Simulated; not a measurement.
Computed with DFT PBE, scalar-relativistic, plane waves, PAW. Settings: cutoff 420 eV, Γ-centred meshes spaced at most about 0.3 Å⁻¹, and about 0.25 Å⁻¹ or finer for metals (2π included), Gaussian smearing. No spin polarisation.

Each guess is relaxed in cell and atoms at zero pressure, on a coarse mesh first where it starts far from rest and then on a converged one. The steps can't lower the symmetry of the start, but it can rise. Energies are static (0 K, no zero-point motion).

Two unrelaxed guesses for GaSe2:

A.

```yaml
crystal:
  lattice:
    - [0.00000, 3.63449, 3.63449]
    - [3.63449, 0.00000, 3.63449]
    - [3.63449, 3.63449, 0.00000]
  atoms:
    - { symbol: Ga, position: [0.00000, 0.00000, 0.00000] }
    - { symbol: Se, position: [0.75000, 0.75000, 0.75000] }
    - { symbol: Se, position: [0.25000, 0.25000, 0.25000] }
```

B.

```yaml
crystal:
  lattice:
    - [3.70532, 0.00000, 0.00000]
    - [-1.85266, 3.20890, 0.00000]
    - [0.00000, 0.00000, 6.21455]
  atoms:
    - { symbol: Ga, position: [0.00000, 0.00000, 0.00000] }
    - { symbol: Se, position: [0.33333, 0.66667, 0.22860] }
    - { symbol: Se, position: [0.66667, 0.33333, 0.77140] }
```

Task: Do they relax into the same structure? If not, which is lower?

Result: No. B ends lower, by 0.37 eV/atom. A: Fm-3m at 32.0 Å³/atom → Fm-3m (fluorite type) at 22.9 Å³/atom; B: P-3m1 at 24.6 Å³/atom → P-3m1 at 26.5 Å³/atom. Counting Se atoms around Ga (those within 1.25 times the shortest such distance or 1.15 times the sum of covalent radii, 1.27 where that leaves under three), the end of A has Ga 8 and the end of B has Ga 6. End of A. Conventional cell: a = 6.500 Å. Around Ga lie 8 Se at 2.81 Å; Se is surrounded by 4 Ga at 2.81 Å and 6 Se at 3.25 Å. End of B. Conventional cell: a = 3.503 Å, c = 7.466 Å. Ga has 6 Se at 2.59 Å; Se is surrounded by 3 Ga at 2.59 Å.

Ends held by symmetry can be saddle points. No dispersion correction is applied, so the spacing and binding between layers, chains or molecules are poorly described (P-3m1), and this can change margins and order among such cells. In P-3m1, Fm-3m an odd number of electrons in the primitive cell allows no gap without spin; a larger cell or a magnetic state could open one.
